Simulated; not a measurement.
**Band table of SnSe (checkerboard layer)**

```
CELL_PARAMETERS angstrom
4.09411 0.00000 0.00000
0.00000 4.09411 0.00000
0.00000 0.00000 16.00000
ATOMIC_POSITIONS crystal
Sn 0.00000 0.00000 0.50000
Se 0.50000 0.50000 0.50000
```

The layer was relaxed from a prototype, whose stability wasn't tested.

Computed with an electronic-structure code; functional PBE, with spin–orbit coupling. Settings: a Γ-centred 9×9×1 k mesh, Fermi–Dirac smearing of 0.02 eV, no spin polarisation. Methods: LAPW: all electrons, basis error target 1 meV/atom.

This run: spin-orbit coupling on.

Path points, in fractions of the reciprocal vectors: Γ (0.000, 0.000, 0.000), X (0.000, 0.500, 0.000), M (0.500, 0.500, 0.000). Levels in eV from the valence-band top; bands 27 to 54, counted from the lowest band of the run. The gap is 0.09 eV.

```
# k(1/Å) point b27 b28 b29 b30 b31 b32 b33 b34 b35 b36 b37 b38 b39 b40 b41 b42 b43 b44 b45 b46 b47 b48 b49 b50 b51 b52 b53 b54
0.000 Γ -22.52 -22.52 -22.43 -22.43 -21.50 -21.50 -21.44 -21.44 -21.37 -21.37 -13.19 -13.19 -5.36 -5.36 -3.07 -3.07 -2.97 -2.97 -2.70 -2.70 2.01 2.01 3.04 3.04 4.11 4.11 4.33 4.33
0.192 - -22.52 -22.52 -22.43 -22.43 -21.50 -21.50 -21.44 -21.44 -21.37 -21.37 -13.12 -13.12 -5.91 -5.91 -2.94 -2.94 -2.75 -2.75 -2.29 -2.29 1.79 1.79 3.18 3.18 4.16 4.16 4.30 4.30
0.384 - -22.52 -22.52 -22.43 -22.43 -21.49 -21.49 -21.44 -21.44 -21.37 -21.37 -12.94 -12.94 -6.87 -6.87 -2.62 -2.62 -2.35 -2.35 -1.39 -1.39 1.17 1.17 3.12 3.12 3.49 3.49 3.62 3.62
0.576 - -22.52 -22.52 -22.43 -22.43 -21.49 -21.49 -21.44 -21.44 -21.37 -21.37 -12.73 -12.73 -7.64 -7.64 -2.18 -2.18 -1.84 -1.84 -0.41 -0.41 0.41 0.41 1.87 1.87 2.26 2.26 4.29 4.29
0.767 X -22.52 -22.52 -22.43 -22.43 -21.49 -21.49 -21.44 -21.44 -21.37 -21.37 -12.63 -12.63 -7.93 -7.93 -1.91 -1.91 -1.53 -1.53 -0.05 -0.05 0.57 0.57 0.84 0.84 1.70 1.70 5.21 5.21
0.959 - -22.52 -22.52 -22.43 -22.43 -21.49 -21.49 -21.44 -21.44 -21.37 -21.37 -12.57 -12.57 -7.80 -7.80 -2.47 -2.47 -1.81 -1.81 -0.92 -0.92 0.10 0.10 1.97 1.97 3.18 3.18 5.36 5.36
1.151 - -22.52 -22.52 -22.43 -22.43 -21.49 -21.49 -21.45 -21.45 -21.37 -21.37 -12.41 -12.41 -7.40 -7.40 -3.68 -3.68 -2.65 -2.65 -1.68 -1.68 0.40 0.40 3.84 3.84 4.81 4.81 5.58 5.58
1.343 - -22.52 -22.52 -22.43 -22.43 -21.49 -21.49 -21.45 -21.45 -21.37 -21.37 -12.24 -12.24 -6.78 -6.78 -4.54 -4.54 -4.08 -4.08 -1.54 -1.54 0.78 0.78 5.05 5.05 5.25 5.25 5.52 5.52
1.535 M -22.52 -22.52 -22.43 -22.43 -21.49 -21.49 -21.45 -21.45 -21.37 -21.37 -12.17 -12.17 -6.30 -6.30 -4.85 -4.85 -4.85 -4.85 -1.48 -1.48 0.97 0.97 4.81 4.81 4.82 4.82 6.35 6.35
1.806 - -22.52 -22.52 -22.43 -22.43 -21.49 -21.49 -21.45 -21.45 -21.37 -21.37 -12.32 -12.32 -6.91 -6.91 -4.62 -4.62 -3.29 -3.29 -1.65 -1.65 0.73 0.73 4.60 4.60 5.07 5.07 5.65 5.65
2.077 - -22.52 -22.52 -22.43 -22.43 -21.49 -21.49 -21.44 -21.44 -21.37 -21.37 -12.70 -12.70 -6.96 -6.96 -4.01 -4.01 -2.24 -2.24 -0.71 -0.71 0.91 0.91 2.00 2.00 4.20 4.20 5.07 5.07
2.349 - -22.52 -22.52 -22.43 -22.43 -21.49 -21.49 -21.44 -21.44 -21.37 -21.37 -13.05 -13.05 -6.18 -6.18 -3.25 -3.25 -2.82 -2.82 -1.43 -1.43 1.62 1.62 3.20 3.20 3.38 3.38 4.34 4.34
2.620 Γ -22.52 -22.52 -22.43 -22.43 -21.50 -21.50 -21.44 -21.44 -21.37 -21.37 -13.19 -13.19 -5.36 -5.36 -3.07 -3.07 -2.97 -2.97 -2.70 -2.70 2.01 2.01 3.04 3.04 4.11 4.11 4.33 4.33
```

Cost: the run behind this (2 atoms in its input) needed 4.3 min of wall time on 2 threads of Intel Xeon at 2.5 GHz (Skylake/Cascade Lake), with a peak memory of 0.74 GiB. Command: `dft run input.yaml --threads 2 --pin off --max-ram 4096MiB --backend cpu --events-out ev --progress --plain --runs-dir out`. The host was shared with other jobs. The program was a development build.
